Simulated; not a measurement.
The calculation used an electronic-structure code, DFT PBE, scalar-relativistic, plane waves, PAW. Cutoff 420 eV, Γ-centred meshes of about 0.25 Å⁻¹ or finer for metals and 0.3 Å⁻¹ for insulators (2π included), Gaussian smearing. No spin polarisation.

These are static total energies at zero pressure.

Two forms of Ca5SiN2 were relaxed alike.

A.

Space group Cmmm (No. 65). a = 4.893 Å, b = 14.635 Å, c = 4.871 Å, α = 90.00°, β = 90.00°, γ = 90.00°
```csv
atom,site,symmetry,x,y,z
Ca,2a,mmm,0.0000,0.0000,0.0000
Ca,4i,m2m,0.5000,0.1695,0.0000
Ca,4j,m2m,0.5000,0.3617,0.5000
Si,2c,mmm,0.5000,0.0000,0.5000
N,4i,m2m,0.0000,0.1650,0.0000
```

B.

Space group I4/mcm (No. 140). a = 7.014 Å, b = 7.014 Å, c = 13.190 Å, α = 90.00°, β = 90.00°, γ = 90.00°
```
atom  site  symmetry       x       y       z
  Ca   16l       ..m  0.8428  0.3428  0.1204
  Ca    4c     4/m.. 0.0000  0.0000  0.0000
  Si    4a       422  0.5000  0.5000  0.2500
   N    8h      m.2m  0.8306  0.6694  0.0000
```

Task: Which would you expect to be lower, and how large is the difference?

Result: A is lower, by 68 meV/atom. A has space group Cmmm (No. 65), 21.8 Å³/atom and no gap on its mesh; B has space group I4/mcm (No. 140), 20.3 Å³/atom and a gap of 0.09 eV. Counting Ca or Si atoms around N (for each partner element, those within 1.25 times its shortest distance or 1.15 times the sum of covalent radii, where it is the nearest in units of that sum or under 1.3), A has N 6 and B has N 8. The lower one is the more open, so pressure narrows the difference. In A, Ca on a site of symmetry mmm has 2 N at 2.41 Å, 4 Ca at 3.17 Å and 4 Si at 3.45 Å; Si is surrounded by 4 Ca at 3.17 Å and 8 Ca at 3.45–3.48 Å; N is surrounded by 6 Ca at 2.41–2.47 Å; 2 more sites not described. In B, around Ca on a site of symmetry m lie 1 N at 2.34 Å, 2 N at 2.79 Å, 4 Ca at 3.09–3.18 Å and 2 Si at 3.15 Å; around Si lie 10 Ca at 3.15–3.30 Å; N is surrounded by 2 Ca at 2.34 Å, 2 Ca at 2.61 Å and 4 Ca at 2.79 Å; 1 more site not described. Both come from trial cells of a structure search.

Kohn–Sham gaps at this level usually fall short of measured ones. Trial moments fell under 0.15 μB along the way in Cmmm; another start might hold them. Small gaps are read on the mesh alone, and bands can cross between its points. With atoms moved at random, A came back. B had no clear such test and can be a saddle point.

Wall time of the runs, where recorded: PBE single point (2 runs, 8 atoms), 43 to 44 s each on one thread; PBE cell relaxation (2 runs, 8 to 16 atoms), 2.9 to 10 min each on one thread; PBE phonon run, 7.6 min on 3 threads. They ran on Arm Neoverse V2. Launch command of the longest: `dft run input.yaml --threads 1 --pin off --max-ram 2560MiB --backend cpu --events-out ev --progress --plain --runs-dir out`. The times give a sense of scale, and aren't a controlled comparison. The hosts were shared with other jobs. The program was a development build.
